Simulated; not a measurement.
Base run

Input (lattice in Å, positions in fractions of it; a bare `kind: paw` takes the build's default datasets)
```yaml
crystal:
  lattice:
    - [0.0, 2.24, 2.24]
    - [2.24, 0.0, 2.24]
    - [2.24, 2.24, 0.0]
  atoms:
    - { symbol: Ta, position: [0.0077323697, 0.0077323697, 0.0077323697] }
    - { symbol: C, position: [0.5, 0.5, 0.5] }
kpoints:
  mp_grid: { grid: [4, 4, 4] }
hamiltonian:
  xc: hse06
  pseudopotentials: { kind: paw }
scf:
  occupations: { method: fermi_dirac, width: 0.1 }
output:
  forces: true
  stress: true
  eigenvalues: true
```

Level of theory: HSE06, plane waves, PAW datasets (generated soft set 1).

The cutoff used is 420 eV.

The stress includes the program's correction for the finite plane-wave basis.

It gives a pressure of -5.10 GPa and an rms force of 0.594 eV/Å.

Q: What changes with an exchange cutoff ratio of 1?

A: The pressure stays the same within 0.01 GPa, the forces move by 0.0 meV/Å (rms), and the free energy changes by +1.17 meV/atom.

Q: What changes with an exchange cutoff ratio of 2?

A: The pressure doesn't move by more than 0.01 GPa, the forces move by 0.0 meV/Å (rms), and the free energy changes by 0.00 meV/atom.

Q: What changes with the regularized exchange singularity in place of the Wigner–Seitz cut?

A: The pressure falls by 0.08 GPa, the forces move by 4.0 meV/Å (rms), and the free energy changes by -2.10 meV/atom.

The k-mesh is coarse, so these values belong to this mesh and can lie far from the converged ones.
